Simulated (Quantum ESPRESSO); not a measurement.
# CrN in Quantum ESPRESSO: work function with PBE

Aim: the work function of CrN with PBE.

All numbers are computed with Quantum ESPRESSO 7.5; they aren't measurements. Logs are shortened: lines on timing, memory, paths and dates and some standing lists are left out, and cuts for length are marked.

## (1) Starting point

The cell holds a sheet with vacuum, 2 atoms: a = 2.724 Å, b = 2.724 Å, c = 23.800 Å, α = 90.00°, β = 90.00°, γ = 90.00°.

The cell was built by a generator and needn't be a form met in nature.

## (2) Work function, PBE, collinear spin, ferromagnetic start

pw.in reads:

```
&CONTROL
  calculation = 'scf'
  prefix = 'pwscf'
  outdir = './tmp'
  pseudo_dir = './pseudo'
  tprnfor = .true.
  disk_io = 'low'
/
&SYSTEM
  ibrav = 0
  nat = 2
  ntyp = 2
  ecutwfc = 94
  nbnd = 19
  occupations = 'smearing'
  smearing = 'fd'
  degauss = 0.00367493
  nspin = 2
  starting_magnetization(1) = 0.2143
  starting_magnetization(2) = 0
/
&ELECTRONS
  conv_thr = 2d-09
  electron_maxstep = 150
  mixing_beta = 0.3
  mixing_mode = 'local-TF'
/
ATOMIC_SPECIES
Cr    51.9961 Cr.upf
N     14.0070 N.upf
CELL_PARAMETERS angstrom
   2.7241200000    0.0000000000    0.0000000000
   0.0000000000    2.7241200000    0.0000000000
   0.0000000000    0.0000000000   23.8000000000
ATOMIC_POSITIONS crystal
Cr     0.5000000000    0.5000000000    0.2941200000
N      0.0000000000    0.0000000000    0.2941200000
K_POINTS automatic
10 10 1 0 0 0
```

pp_density.in reads:

```
&INPUTPP
  prefix = 'pwscf'
  outdir = './tmp'
  filplot = 'density.dat'
  plot_num = 0
/
&PLOT
  nfile = 1
  filepp(1) = 'density.dat'
  iflag = 3
  output_format = 6
  fileout = 'density.cube'
/
```

pp_potential.in reads:

```
&INPUTPP
  prefix = 'pwscf'
  outdir = './tmp'
  filplot = 'potential.dat'
  plot_num = 11
/
&PLOT
  nfile = 1
  filepp(1) = 'potential.dat'
  iflag = 3
  output_format = 6
  fileout = 'potential.cube'
/
```

pp_spin.in reads:

```
&INPUTPP
  prefix = 'pwscf'
  outdir = './tmp'
  filplot = 'spin.dat'
  plot_num = 6
/
&PLOT
  nfile = 1
  filepp(1) = 'spin.dat'
  iflag = 3
  output_format = 6
  fileout = 'spin.cube'
/
```

pp_elf.in reads:

```
&INPUTPP
  prefix = 'pwscf'
  outdir = './tmp'
  filplot = 'elf.dat'
  plot_num = 8
/
&PLOT
  nfile = 1
  filepp(1) = 'elf.dat'
  iflag = 3
  output_format = 6
  fileout = 'elf.cube'
/
```

Potentials or basis: PseudoDojo 0.4.1 SR PBE standard.

Launch:

```bash
OMP_NUM_THREADS=1 pw.x -in pw.in > pw.out
OMP_NUM_THREADS=1 pp.x -in pp_density.in > pp_density.out
OMP_NUM_THREADS=1 pp.x -in pp_potential.in > pp_potential.out
OMP_NUM_THREADS=1 pp.x -in pp_spin.in > pp_spin.out
OMP_NUM_THREADS=1 pp.x -in pp_elf.in > pp_elf.out
```

pw.out:

```text
This program is part of the open-source Quantum ESPRESSO suite
     for quantum simulation of materials; please cite
[... 9 lines left out ...]
     --------------------
     sticks:   dense  smooth     PW     G-vecs:    dense   smooth      PW
     Sum         793     793    241               146837   146837   23767

     Using Slab Decomposition

     bravais-lattice index     =            0
     lattice parameter (alat)  =       5.1478  a.u.
     unit-cell volume          =    1191.8621 (a.u.)^3
     number of atoms/cell      =            2
     number of atomic types    =            2
     number of electrons       =        19.00
     number of Kohn-Sham states=           19
     kinetic-energy cutoff     =      94.0000  Ry
     charge density cutoff     =     376.0000  Ry
     scf convergence threshold =      2.0E-09
     mixing beta               =       0.3000
     number of iterations used =            8  local-TF  mixing
     Exchange-correlation= PBE
                           (   1   4   3   4   0   0   0)

     celldm(1)=   5.147841  celldm(2)=   0.000000  celldm(3)=   0.000000
     celldm(4)=   0.000000  celldm(5)=   0.000000  celldm(6)=   0.000000

     crystal axes: (cart. coord. in units of alat)
               a(1) = (   1.000000   0.000000   0.000000 )
               a(2) = (   0.000000   1.000000   0.000000 )
               a(3) = (   0.000000   0.000000   8.736766 )

     reciprocal axes: (cart. coord. in units 2 pi/alat)
               b(1) = (  1.000000  0.000000  0.000000 )
               b(2) = (  0.000000  1.000000  0.000000 )
               b(3) = (  0.000000  0.000000  0.114459 )

     PseudoPot. # 1 for Cr read from file:
     Cr.upf
     Pseudo is Norm-conserving + core correction, Zval = 14.0
     Generated using ONCVPSP code by D. R. Hamann
     Using radial grid of 1638 points,  6 beta functions with:
                l(1) =   0
                l(2) =   0
                l(3) =   1
                l(4) =   1
                l(5) =   2
                l(6) =   2

     PseudoPot. # 2 for N  read from file:
     N.upf
     Pseudo is Norm-conserving + core correction, Zval =  5.0
     Generated using ONCVPSP code by D. R. Hamann
     Using radial grid of 1058 points,  4 beta functions with:
                l(1) =   0
                l(2) =   0
                l(3) =   1
                l(4) =   1

     atomic species   valence    mass     pseudopotential
     Cr               14.00    51.99610     Cr( 1.00)
     N                 5.00    14.00700     N ( 1.00)

     Starting magnetic structure
     atomic species   magnetization
     Cr              0.214
     N               0.000

      8 Sym. Ops. (no inversion) found

   Cartesian axes

     site n.     atom                  positions (alat units)
         1        Cr     tau(   1) = (   0.5000000   0.5000000   2.5696577  )
         2        N      tau(   2) = (   0.0000000   0.0000000   2.5696577  )

     number of k points=    21  Fermi-Dirac smearing, width (Ry)=  0.0037
                       cart. coord. in units 2pi/alat
        k(    1) = (   0.0000000   0.0000000   0.0000000), wk =   0.0100000
        k(    2) = (   0.0000000   0.1000000   0.0000000), wk =   0.0400000
        k(    3) = (   0.0000000   0.2000000   0.0000000), wk =   0.0400000
        k(    4) = (   0.0000000   0.3000000   0.0000000), wk =   0.0400000
        k(    5) = (   0.0000000   0.4000000   0.0000000), wk =   0.0400000
        k(    6) = (   0.0000000  -0.5000000   0.0000000), wk =   0.0200000
[... 13 lines left out ...]
        k(   20) = (   0.4000000  -0.5000000   0.0000000), wk =   0.0400000
        k(   21) = (  -0.5000000  -0.5000000   0.0000000), wk =   0.0100000

     Dense  grid:   146837 G-vectors     FFT dimensions: (  32,  32, 288)

     Generating pointlists ...
     new r_m :   0.2917 (alat units)  1.5015 (a.u.) for type    1
     new r_m :   0.2917 (alat units)  1.5015 (a.u.) for type    2

     Initial potential from superposition of free atoms

     starting charge      18.9986, renormalised to      19.0000

     negative rho (up, down):  1.115E-05 8.272E-06
     Starting wfcs are   14 randomized atomic wfcs +    5 random wfcs

     Self-consistent Calculation

     iteration #  1     ecut=    94.00 Ry     beta= 0.30
     Davidson diagonalization with overlap
     ethr =  1.00E-02,  avg # of iterations =  8.9

     negative rho (up, down):  3.793E-05 3.891E-05

     total energy              =    -198.76721263 Ry
     estimated scf accuracy    <       1.64354958 Ry

     total magnetization       =     2.49 Bohr mag/cell
     absolute magnetization    =     2.55 Bohr mag/cell

     iteration #  2     ecut=    94.00 Ry     beta= 0.30
     Davidson diagonalization with overlap
     ethr =  8.65E-03,  avg # of iterations =  1.0

     negative rho (up, down):  1.671E-05 1.737E-05

     total energy              =    -198.68595514 Ry
     estimated scf accuracy    <       0.43209409 Ry

     total magnetization       =     2.69 Bohr mag/cell
     absolute magnetization    =     2.80 Bohr mag/cell

     iteration #  3     ecut=    94.00 Ry     beta= 0.30
     Davidson diagonalization with overlap
     ethr =  2.27E-03,  avg # of iterations =  1.8

     negative rho (up, down):  1.747E-08 1.854E-08
[... 101 lines left out ...]
     total energy              =    -198.76133358 Ry
     estimated scf accuracy    <       0.00038555 Ry

     total magnetization       =     2.58 Bohr mag/cell
     absolute magnetization    =     2.87 Bohr mag/cell

     iteration # 13     ecut=    94.00 Ry     beta= 0.30
     Davidson diagonalization with overlap
     ethr =  2.03E-06,  avg # of iterations =  7.0

     negative rho (up, down):  1.051E-03 1.043E-03

     total energy              =    -198.76129703 Ry
     estimated scf accuracy    <       0.00025704 Ry

     total magnetization       =     2.57 Bohr mag/cell
     absolute magnetization    =     2.88 Bohr mag/cell

     iteration # 14     ecut=    94.00 Ry     beta= 0.30
     Davidson diagonalization with overlap
     c_bands:  1 eigenvalues not converged
     ethr =  1.35E-06,  avg # of iterations =  6.3

     negative rho (up, down):  9.370E-04 9.275E-04

     total energy              =    -198.76135273 Ry
     estimated scf accuracy    <       0.00001139 Ry

     total magnetization       =     2.58 Bohr mag/cell
     absolute magnetization    =     2.89 Bohr mag/cell

     iteration # 15     ecut=    94.00 Ry     beta= 0.30
     Davidson diagonalization with overlap
     ethr =  6.00E-08,  avg # of iterations =  2.2

     negative rho (up, down):  2.746E-04 2.702E-04

     total energy              =    -198.76135705 Ry
     estimated scf accuracy    <       0.00000452 Ry

     total magnetization       =     2.58 Bohr mag/cell
     absolute magnetization    =     2.88 Bohr mag/cell

     iteration # 16     ecut=    94.00 Ry     beta= 0.30
     Davidson diagonalization with overlap
     c_bands:  1 eigenvalues not converged
     ethr =  2.38E-08,  avg # of iterations =  5.5

     negative rho (up, down):  9.072E-05 8.870E-05

     total energy              =    -198.76135776 Ry
     estimated scf accuracy    <       0.00000211 Ry

     total magnetization       =     2.58 Bohr mag/cell
     absolute magnetization    =     2.89 Bohr mag/cell

     iteration # 17     ecut=    94.00 Ry     beta= 0.30
     Davidson diagonalization with overlap
     ethr =  1.11E-08,  avg # of iterations =  5.6

     negative rho (up, down):  5.754E-05 5.589E-05

     total energy              =    -198.76135782 Ry
     estimated scf accuracy    <       0.00000006 Ry

     total magnetization       =     2.58 Bohr mag/cell
     absolute magnetization    =     2.89 Bohr mag/cell

     iteration # 18     ecut=    94.00 Ry     beta= 0.30
     Davidson diagonalization with overlap
     ethr =  3.12E-10,  avg # of iterations =  2.3

     negative rho (up, down):  7.576E-06 6.972E-06

     total energy              =    -198.76135779 Ry
     estimated scf accuracy    <       0.00000002 Ry

     total magnetization       =     2.58 Bohr mag/cell
     absolute magnetization    =     2.89 Bohr mag/cell

     iteration # 19     ecut=    94.00 Ry     beta= 0.30
     Davidson diagonalization with overlap
     ethr =  1.23E-10,  avg # of iterations =  5.9

     negative rho (up, down):  1.422E-06 1.189E-06

     total energy              =    -198.76135782 Ry
     estimated scf accuracy    <       0.00000001 Ry

     total magnetization       =     2.58 Bohr mag/cell
     absolute magnetization    =     2.89 Bohr mag/cell

     iteration # 20     ecut=    94.00 Ry     beta= 0.30
     Davidson diagonalization with overlap
     ethr =  7.43E-11,  avg # of iterations =  3.5

     Magnetic moment per site  (integrated on atomic sphere of radius R)
     atom   1 (R=0.292)  charge= 10.7928  magn=  2.0300
     atom   2 (R=0.292)  charge=  4.1790  magn= -0.1383

     End of self-consistent calculation

 ------ SPIN UP ------------

          k = 0.0000 0.0000 0.0000 ( 18243 PWs)   bands (ev):

   -75.0991 -46.5041 -46.3745 -46.3745 -17.9250  -6.0236  -5.4443  -4.0051
    -3.2710  -3.2710  -2.7915  -2.7915  -2.5621   1.1870   1.2654   2.1708
     2.5526   2.9568   3.7614

          k = 0.0000 0.1000 0.0000 ( 18252 PWs)   bands (ev):

   -75.0962 -46.5016 -46.4030 -46.3707 -17.7699  -6.1242  -5.7784  -4.5317
    -3.9875  -3.1748  -2.7738  -2.6049  -1.1203   1.4103   1.4377   2.3769
     2.7410   3.1759   3.9334

          k = 0.0000 0.2000 0.0000 ( 18276 PWs)   bands (ev):

   -75.0885 -46.4948 -46.4771 -46.3610 -17.3338  -6.7715  -6.3668  -5.8237
    -3.8076  -2.7869  -2.7272  -2.0849   0.6774   1.9142   2.0012   2.9854
     3.2949   3.7942   4.4305

          k = 0.0000 0.3000 0.0000 ( 18286 PWs)   bands (ev):

   -75.0791 -46.5678 -46.4864 -46.3488 -16.7126  -8.0386  -6.7971  -6.6370
    -3.5109  -2.6690  -2.1475  -1.3186   2.3546   2.5119   2.8820   3.9874
     4.1725   4.7691   5.1929

          k = 0.0000 0.4000 0.0000 ( 18354 PWs)   bands (ev):

   -75.0715 -46.6405 -46.4796 -46.3390 -16.1027  -9.1100  -7.3995  -6.8385
    -3.2571  -2.6213  -1.5019  -0.4702   2.7543   3.6138   4.0153   5.3027
     5.3814   6.0825   6.2045
[... 69 lines left out ...]
   -75.0517 -46.6072 -46.5244 -46.4636 -16.3838  -7.8699  -6.6252  -5.7698
    -3.7471  -2.9647  -1.3979  -1.2560   1.2972   4.5273   5.4665   7.1757
     7.1955   7.7780   8.1040

          k = 0.3000-0.5000 0.0000 ( 18416 PWs)   bands (ev):

   -75.0488 -46.6340 -46.5199 -46.4612 -16.3617  -7.6743  -6.7790  -5.7047
    -3.6952  -2.9123  -1.5822  -1.2896   1.5273   5.0754   6.4877   7.0422
     7.8391   8.9129   9.0005

          k = 0.4000 0.4000 0.0000 ( 18422 PWs)   bands (ev):

   -75.0442 -46.5957 -46.5929 -46.4575 -16.5041  -7.1504  -6.3887  -5.1472
    -4.0129  -2.8877  -2.1514  -1.3629   0.8710   5.7430   6.1905   8.2714
     8.5896   8.6982   9.4152

          k = 0.4000-0.5000 0.0000 ( 18394 PWs)   bands (ev):

   -75.0413 -46.6208 -46.5894 -46.4551 -16.5512  -6.7169  -6.4218  -4.8536
    -4.0203  -2.8731  -2.5888  -1.4453   0.7708   6.5170   6.5736   8.3840
     8.9241   9.6771  10.4067

          k =-0.5000-0.5000 0.0000 ( 18448 PWs)   bands (ev):

   -75.0384 -46.6158 -46.6158 -46.4528 -16.6218  -6.2748  -6.2748  -4.1363
    -4.1363  -3.3675  -2.8928  -1.5388   0.4877   6.4637   7.7258   9.6112
     9.6112   9.6550   9.6550

 ------ SPIN DOWN ----------

          k = 0.0000 0.0000 0.0000 ( 18243 PWs)   bands (ev):

   -72.4272 -44.0118 -44.0118 -43.0822 -17.9672  -5.9590  -3.6263  -3.3982
    -3.3982  -1.7215  -0.7619   0.1608   0.1608   1.4355   1.7902   2.2853
     2.5920   3.2546   3.8454

          k = 0.0000 0.1000 0.0000 ( 18252 PWs)   bands (ev):

   -72.4240 -44.0442 -44.0074 -43.0792 -17.8168  -5.9715  -4.7221  -4.1425
    -2.5248  -1.5942   0.1669   0.1843   0.2166   1.6296   1.9812   2.4840
     2.7842   3.4565   4.0252

          k = 0.0000 0.2000 0.0000 ( 18276 PWs)   bands (ev):

   -72.4155 -44.1283 -43.9959 -43.0712 -17.3964  -6.1307  -6.0112  -5.2849
    -1.6185  -1.2126   0.2462   0.4358   1.8250   2.1663   2.5329   3.0718
     3.3504   4.0305   4.5505

          k = 0.0000 0.3000 0.0000 ( 18286 PWs)   bands (ev):

   -72.4049 -44.2310 -43.9817 -43.0612 -16.8051  -7.5307  -6.2163  -6.0735
    -0.9251  -0.4351   0.3239   0.8777   2.9183   3.3952   3.4754   4.0441
     4.2606   4.9426   5.3729

          k = 0.0000 0.4000 0.0000 ( 18354 PWs)   bands (ev):

   -72.3964 -44.3132 -43.9701 -43.0532 -16.2370  -8.6198  -6.8059  -6.1336
    -0.4931   0.3878   0.4621   1.4642   3.5616   4.4734   4.7375   5.4071
     5.4509   6.1745   6.3741
[... 69 lines left out ...]
   -72.3743 -44.2723 -44.1780 -43.0345 -16.4916  -7.5034  -6.3217  -5.0801
    -1.0928  -0.0231   0.3235   0.8814   2.7996   5.4974   5.9893   7.2064
     7.3508   7.9347   8.3389

          k = 0.3000-0.5000 0.0000 ( 18416 PWs)   bands (ev):

   -72.3711 -44.3022 -44.1725 -43.0317 -16.4690  -7.3434  -6.4959  -4.9612
    -1.0365   0.0085   0.0682   0.9620   3.0058   6.3757   7.2473   7.4927
     8.0483   8.9884   9.0015

          k = 0.4000 0.4000 0.0000 ( 18422 PWs)   bands (ev):

   -72.3659 -44.2584 -44.2543 -43.0274 -16.6010  -6.9012  -6.2119  -4.4848
    -1.4010  -0.5182   0.1356   0.9236   2.4771   6.8253   6.9956   8.5798
     8.7561   9.1175   9.7055

          k = 0.4000-0.5000 0.0000 ( 18394 PWs)   bands (ev):

   -72.3627 -44.2860 -44.2503 -43.0246 -16.6441  -6.5425  -6.2845  -4.1906
    -1.4203  -0.9981   0.1864   0.9280   2.3963   7.9149   7.9314   8.6174
     9.2904  10.1823  10.4149

          k =-0.5000-0.5000 0.0000 ( 18448 PWs)   bands (ev):

   -72.3594 -44.2798 -44.2798 -43.0219 -16.7099  -6.2005  -6.2005  -3.7244
    -1.5550  -1.5550   0.2099   0.9051   2.1756   8.1252   9.3670  10.0439
    10.0439  10.3945  10.3945

     the Fermi energy is    -1.5112 ev

!    total energy              =    -198.76135782 Ry
     estimated scf accuracy    <          1.8E-09 Ry
     smearing contrib. (-TS)   =      -0.00123124 Ry
     internal energy E=F+TS    =    -198.76012658 Ry

     The total energy is F=E-TS. E is the sum of the following terms:
     one-electron contribution =   -1189.84501369 Ry
     hartree contribution      =     593.37028872 Ry
     xc contribution           =     -32.50421488 Ry
     ewald contribution        =     430.21881327 Ry

     total magnetization       =     2.58 Bohr mag/cell
     absolute magnetization    =     2.89 Bohr mag/cell

     convergence has been achieved in  20 iterations

     Forces acting on atoms (cartesian axes, Ry/au):

     atom    1 type  1   force =     0.00000000    0.00000000   -0.00001531
     atom    2 type  2   force =     0.00000000    0.00000000    0.00001531

     Total force =     0.000022     Total SCF correction =     0.000009
     SCF correction compared to forces is large: reduce conv_thr to get better values

=------------------------------------------------------------------------------=
   JOB DONE.
=------------------------------------------------------------------------------=
```

Wall time 4.7 min (1 thread of Arm Neoverse V2, shared host); peak memory 0.48 GiB.

Results:

| Quantity | Value |
| --- | --- |
| Free energy | -2704.2860 eV |
| Band gap on the k mesh | none (metal or under the smearing width) |
| Net moment | 2.58 μB per cell |
| Absolute moment | 2.89 μB per cell |
| Site moments | Cr +2.03; N -0.14 μB |
| Valence electrons inside the program's atomic spheres | Cr 10.79; N 4.18 |
| Work function of the upper face | 3.66 eV |
| Work function of the lower face | 3.66 eV |

Caveat: only a ferromagnetic start was run, and an antiferromagnetic order may lie lower in energy. With open d or f shells a metallic result of PBE can be an artefact of self-interaction; +U or a hybrid may open a gap.
